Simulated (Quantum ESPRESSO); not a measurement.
# GaSb (F-43m): phonons by linear response, part 4 of 5

How does GaSb (F-43m) vibrate, and is this structure a minimum?

Quantum ESPRESSO 7.5; DFT LDA, scalar-relativistic, plane waves, PseudoDojo norm-conserving pseudopotentials.

So far, lowest frequency on the path (cm⁻¹): step 13 (the dispersion under another sum rule (asr no)) -1.75.

The database entry behind the starting cell differs from later determinations by our own check (about 0.4 % long), so it need not match the best structure at ambient conditions.

## (15) Linear response at Γ, volume × 0.97

Contents of ph.in:

```
phonons
&INPUTPH
  prefix = 'x'
  outdir = './tmp'
  fildyn = 's.dyn'
  tr2_ph = 1.0d-18
  epsil  = .true.
/
0.000000000000 0.000000000000 0.000000000000
```

Started as:

```sh
$ OMP_NUM_THREADS=1 mpirun -n 4 ph.x -nk 4 -in ph.in > ph.out
```

What it wrote:

```text
[banners, grids, parts of the stress and lines that vanish by symmetry left out]
[banner, memory and clock lines left out]
Program PHONON v.7.5

     ./tmp/x.save/

     IMPORTANT: XC functional enforced from input :
     Exchange-correlation= PW
                           (   1   4   0   0   0   0   0)
     Any further DFT definition will be discarded
     Please, verify this is what you really want

     G-vector sticks info

     Reading collected, re-writing distributed wavefunctions in ./tmp/

     Number and degeneracy of irreps per q-point
       N         xq(1)         xq(2)         xq(3)   N irreps
       1   0.000000000   0.000000000   0.000000000       2
        3   3

     Calculation of q =    0.0000000   0.0000000   0.0000000

     phonons

     bravais-lattice index     =            0
     lattice parameter (alat)  =       7.9984  a.u.
     unit-cell volume          =     361.8213 (a.u.)^3
     number of atoms/cell      =            2
     number of atomic types    =            2
     kinetic-energy cut-off    =      92.0000  Ry
     charge density cut-off    =     368.0000  Ry
     convergence threshold     =      1.0E-18
     beta                      =       0.7000
     number of iterations used =            4
     Exchange-correlation= PW
                           (   1   4   0   0   0   0   0)

     celldm(1)=    7.99840  celldm(2)=    0.00000  celldm(3)=    0.00000
     celldm(4)=    0.00000  celldm(5)=    0.00000  celldm(6)=    0.00000

     crystal axes: (cart. coord. in units of alat)
               a(1) = ( -0.7071  0.0000  0.7071 )
               a(2) = (  0.0000  0.7071  0.7071 )
               a(3) = ( -0.7071  0.7071  0.0000 )

     reciprocal axes: (cart. coord. in units 2 pi/alat)
               b(1) = ( -0.7071 -0.7071  0.7071 )
               b(2) = (  0.7071  0.7071  0.7071 )
               b(3) = ( -0.7071  0.7071 -0.7071 )

     Atoms inside the unit cell:

     Cartesian axes

     site n.  atom      mass           positions (alat units)
        1  Ga     69.7230   tau(    1) = (    0.00000    0.00000    0.00000  )
        2  Sb    121.7600   tau(    2) = (   -0.35355    0.35355    0.35355  )

     Computing dynamical matrix for
                    q = (   0.0000000   0.0000000   0.0000000 )

     25 Sym.Ops. (with q -> -q+G )

     G cutoff =  596.3403  (  43215 G-vectors)     FFT grid: ( 50, 50, 50)
     number of k points=    60
                       cart. coord. in units 2pi/alat
        k(    1) = (  -0.0441942   0.0441942   0.0441942), wk =   0.0078125
        k(    2) = (  -0.1325825   0.1325825  -0.0441942), wk =   0.0234375
        k(    3) = (  -0.2209709   0.2209709  -0.1325825), wk =   0.0234375
        [... further k-points left out ...]

     PseudoPot. # 1 for Ga read from file:
     ./pseudo/Ga.upf
     Pseudo is Norm-conserving + core correction, Zval = 13.0
     Using radial grid of 1858 points,  6 beta functions with:
                l(1) =   0
                l(2) =   0
                l(3) =   1
                l(4) =   1
                l(5) =   2
                l(6) =   2

     PseudoPot. # 2 for Sb read from file:
     ./pseudo/Sb.upf
     Pseudo is Norm-conserving + core correction, Zval = 15.0
     Using radial grid of 1416 points,  6 beta functions with:
                l(1) =   0
                l(2) =   0
                l(3) =   1
                l(4) =   1
                l(5) =   2
                l(6) =   2

     Mode symmetry, T_d (-43m)  point group:

     Electric field:
     Dielectric constant
     Born effective charges as d Force / d E

     Atomic displacements:
     There are    2 irreducible representations

     Representation     1      3 modes -  To be done

     Representation     2      3 modes -  To be done

     Alpha used in Ewald sum =   2.8000

     Electric Fields Calculation

      iter #   1   av.it.:   8.7
      thresh= 1.000E-02 alpha_mix =  0.700 |ddv_scf|^2 =  1.440E-07

      iter #   2   av.it.:  16.1
      thresh= 3.795E-05 alpha_mix =  0.700 |ddv_scf|^2 =  1.124E-08

      iter #   3   av.it.:  16.0
      thresh= 1.060E-05 alpha_mix =  0.700 |ddv_scf|^2 =  7.270E-10

      iter #   4   av.it.:  16.0
      thresh= 2.696E-06 alpha_mix =  0.700 |ddv_scf|^2 =  1.047E-11

      iter #   5   av.it.:  16.0
      thresh= 3.236E-07 alpha_mix =  0.700 |ddv_scf|^2 =  2.418E-13

      iter #   6   av.it.:  16.5
      thresh= 4.918E-08 alpha_mix =  0.700 |ddv_scf|^2 =  2.331E-14

      iter #   7   av.it.:  16.5
      thresh= 1.527E-08 alpha_mix =  0.700 |ddv_scf|^2 =  3.529E-16

      iter #   8   av.it.:  16.3
      thresh= 1.879E-09 alpha_mix =  0.700 |ddv_scf|^2 =  1.514E-18

      iter #   9   av.it.:  16.8
      thresh= 1.230E-10 alpha_mix =  0.700 |ddv_scf|^2 =  8.687E-20

     End of electric fields calculation

          Dielectric constant in cartesian axis

          (      17.642077786      -0.000000000       0.000000000 )
          (      -0.000000000      17.642077786       0.000000000 )
          (      -0.000000000       0.000000000      17.642077786 )

          Effective charges (d Force / dE) in cartesian axis without acoustic sum rule applied (asr)

           atom    1  Ga    Mean Z*:        1.55634
      Ex  (        1.55634        0.00000       -0.00000 )
      Ey  (        0.00000        1.55634       -0.00000 )
      Ez  (       -0.00000       -0.00000        1.55634 )
           atom    2  Sb    Mean Z*:       -1.57005
      Ex  (       -1.57005        0.00000        0.00000 )
      Ey  (        0.00000       -1.57005        0.00000 )
      Ez  (        0.00000       -0.00000       -1.57005 )

          Effective charges Sum: Mean:       -0.01371
             -0.01371        0.00000        0.00000
              0.00000       -0.01371       -0.00000
              0.00000       -0.00000       -0.01371

          Effective charges (d Force / dE) in cartesian axis with asr applied:
           atom    1  Ga    Mean Z*:        1.56320
      E*x (        1.56320        0.00000       -0.00000 )
      E*y (       -0.00000        1.56320       -0.00000 )
      E*z (       -0.00000       -0.00000        1.56320 )
           atom    2  Sb    Mean Z*:       -1.56320
      E*x (       -1.56320       -0.00000        0.00000 )
      E*y (        0.00000       -1.56320        0.00000 )
      E*z (        0.00000        0.00000       -1.56320 )

     Representation #   1 modes #   1   2   3

     Self-consistent Calculation

      iter #   1   av.it.:   9.6
      thresh= 1.000E-02 alpha_mix =  0.700 |ddv_scf|^2 =  1.920E-06

      iter #   2   av.it.:  16.2
      thresh= 1.385E-04 alpha_mix =  0.700 |ddv_scf|^2 =  5.828E-07

      iter #   3   av.it.:  15.8
      thresh= 7.634E-05 alpha_mix =  0.700 |ddv_scf|^2 =  2.003E-10

      iter #   4   av.it.:  17.0
      thresh= 1.415E-06 alpha_mix =  0.700 |ddv_scf|^2 =  3.440E-11

      iter #   5   av.it.:  16.0
      thresh= 5.865E-07 alpha_mix =  0.700 |ddv_scf|^2 =  1.134E-12

[...]
End of self-consistent calculation

     Convergence has been achieved

     Representation #   2 modes #   4   5   6

     Self-consistent Calculation

[...]
iter #   3   av.it.:  16.1
      thresh= 8.304E-05 alpha_mix =  0.700 |ddv_scf|^2 =  3.385E-10

      iter #   4   av.it.:  16.8
      thresh= 1.840E-06 alpha_mix =  0.700 |ddv_scf|^2 =  4.030E-11

      iter #   5   av.it.:  15.8
      thresh= 6.348E-07 alpha_mix =  0.700 |ddv_scf|^2 =  1.298E-12

      iter #   6   av.it.:  16.2
      thresh= 1.139E-07 alpha_mix =  0.700 |ddv_scf|^2 =  7.891E-15

      iter #   7   av.it.:  16.5
      thresh= 8.883E-09 alpha_mix =  0.700 |ddv_scf|^2 =  1.636E-16

      iter #   8   av.it.:  16.4
      thresh= 1.279E-09 alpha_mix =  0.700 |ddv_scf|^2 =  1.289E-18

      iter #   9   av.it.:  16.8
      thresh= 1.135E-10 alpha_mix =  0.700 |ddv_scf|^2 =  8.796E-20

     End of self-consistent calculation

     Convergence has been achieved

     Number of q in the star =    1
     List of q in the star:
          1   0.000000000   0.000000000   0.000000000

          Dielectric constant in cartesian axis

          (      17.642077786      -0.000000000       0.000000000 )
          (      -0.000000000      17.642077786       0.000000000 )
          (      -0.000000000       0.000000000      17.642077786 )

          Effective charges (d Force / dE) in cartesian axis without acoustic sum rule applied (asr)

           atom    1  Ga    Mean Z*:        1.55634
      Ex  (        1.55634        0.00000       -0.00000 )
      Ey  (        0.00000        1.55634       -0.00000 )
      Ez  (       -0.00000       -0.00000        1.55634 )
           atom    2  Sb    Mean Z*:       -1.57005
      Ex  (       -1.57005        0.00000        0.00000 )
      Ey  (        0.00000       -1.57005        0.00000 )
      Ez  (        0.00000       -0.00000       -1.57005 )

          Effective charges Sum: Mean:       -0.01371
             -0.01371        0.00000        0.00000
              0.00000       -0.01371       -0.00000
              0.00000       -0.00000       -0.01371

          Effective charges (d Force / dE) in cartesian axis with asr applied:
           atom    1  Ga    Mean Z*:        1.56320
      E*x (        1.56320        0.00000       -0.00000 )
      E*y (       -0.00000        1.56320       -0.00000 )
      E*z (       -0.00000       -0.00000        1.56320 )
           atom    2  Sb    Mean Z*:       -1.56320
      E*x (       -1.56320       -0.00000        0.00000 )
      E*y (        0.00000       -1.56320        0.00000 )
      E*z (        0.00000        0.00000       -1.56320 )

     Diagonalizing the dynamical matrix

     q = (    0.000000000   0.000000000   0.000000000 )

 **************************************************************************
     freq (    1) =      -0.046334 [THz] =      -1.545532 [cm-1]
     freq (    2) =      -0.046334 [THz] =      -1.545532 [cm-1]
     freq (    3) =      -0.046334 [THz] =      -1.545532 [cm-1]
     freq (    4) =       7.047843 [THz] =     235.090728 [cm-1]
     freq (    5) =       7.047843 [THz] =     235.090728 [cm-1]
     freq (    6) =       7.047843 [THz] =     235.090728 [cm-1]
 **************************************************************************

     Mode symmetry, T_d (-43m)  point group:

     freq (   1-   3) =         -1.5  [cm-1]   --> T_2  G_15 P_4   I+R
     freq (   4-   6) =        235.1  [cm-1]   --> T_2  G_15 P_4   I+R
```

Elapsed: 6.7 min, on 4 MPI ranks of Intel Xeon 6975P-C (Granite Rapids), shared host; 27 min of CPU time.

Numbers from this step:

| Quantity | Value |
| --- | --- |
| miss of the charge sum rule | 0.01371 e |
| largest acoustic frequency at the zone centre before the sum rule | -1.55 cm⁻¹ |
| highest optical zone-centre mode (no LO-TO term) | 235.1 cm⁻¹ |
| lowest optical zone-centre mode | 235.1 cm⁻¹ |
| mean high-frequency dielectric constant | 17.64 |
| largest Born charge in size (third of the trace) | 1.57 e |

Born charge (rows field, columns displacement), before the sum rule (e), principal values of the symmetric part by kind of site:

```csv
atom,atoms with these values,low,middle,high,mean
Ga1,1,1.56,1.56,1.56,1.56
Sb2,1,-1.57,-1.57,-1.57,-1.57
```

In full for Ga1:

```
1.56 0.00 0.00
0.00 1.56 0.00
0.00 0.00 1.56
```

High-frequency dielectric tensor:

```
17.64  0.00  0.00
 0.00 17.64  0.00
 0.00  0.00 17.64
```

The highest optical mode without the LO-TO term lies at 235.1 cm⁻¹.

## (16) Ground state, volume × 1.03

Contents of scf.in:

```
&CONTROL
  calculation = 'scf'
  prefix      = 'x'
  outdir      = './tmp'
  pseudo_dir  = './pseudo'
  tprnfor     = .true.
  tstress     = .true.
/
&SYSTEM
  ibrav       = 0
  nat         = 2
  ntyp        = 2
  ecutwfc     = 92.0
  occupations = 'fixed'
  nbnd        = 16
/
&ELECTRONS
  conv_thr         = 1.0d-12
  mixing_beta      = 0.7
  electron_maxstep = 100
/
ATOMIC_SPECIES
 Ga     69.7230  Ga.upf
 Sb    121.7600  Sb.upf
CELL_PARAMETERS angstrom
    -3.053357491    0.000000000    3.053357491
     0.000000000    3.053357491    3.053357491
    -3.053357491    3.053357491    0.000000000
ATOMIC_POSITIONS crystal
 Ga     0.000000000   0.000000000   0.000000000
 Sb     0.250000000   0.250000000   0.250000000
K_POINTS automatic
 8 8 8 1 1 1
```

Started as:

```sh
$ OMP_NUM_THREADS=1 mpirun -n 4 pw.x -nk 4 -in scf.in > scf.out
```

What it wrote:

```text
[banners, grids, parts of the stress and lines that vanish by symmetry left out]
[banner, memory and clock lines left out]
Program PWSCF v.7.5

[...]
kinetic-energy cutoff     =      92.0000  Ry
     charge density cutoff     =     368.0000  Ry
     scf convergence threshold =      1.0E-12
[...]
Exchange-correlation= SLA  PW   NOGX NOGC
                           (   1   4   0   0   0   0   0)
[...]
24 Sym. Ops. (no inversion) found
[...]
number of k points=    60
[...]
End of self-consistent calculation
[...]
highest occupied, lowest unoccupied level (ev):     7.9991    8.3974
!    total energy              =    -334.22560998 Ry
[...]
convergence has been achieved in  10 iterations
[...]
atom    1 type  1   force =     0.00000000   -0.00000000    0.00000000
     atom    2 type  2   force =    -0.00000000    0.00000000   -0.00000000
     Total force =     0.000000     Total SCF correction =     0.000000
[...]
total   stress  (Ry/bohr**3)                   (kbar)     P=      -15.36
[...]
XML data file, charge density, pseudopotentials, collected wavefunctions
```

Wall time 14 s (4 MPI ranks); 56 s of CPU time.

This step gave:

| Quantity | Value |
| --- | --- |
| volume per atom | 28.47 Å³ |
| pressure | -1.536 GPa |
| gap on the k-mesh | 0.3983 eV |

[end of part 4 of 5]

[Host names and launcher messages were left out of these logs when they were recorded.]

[Logs are printed without paths, hosts, clocks, repeated set-up lines and the standing remarks that a program may print on its own settings, such as how far it seeks lower states.]

[Hosts, paths, dates, database ids (printed as entryN), source tags and the programs' standing remarks are cut or masked in the printed files.]
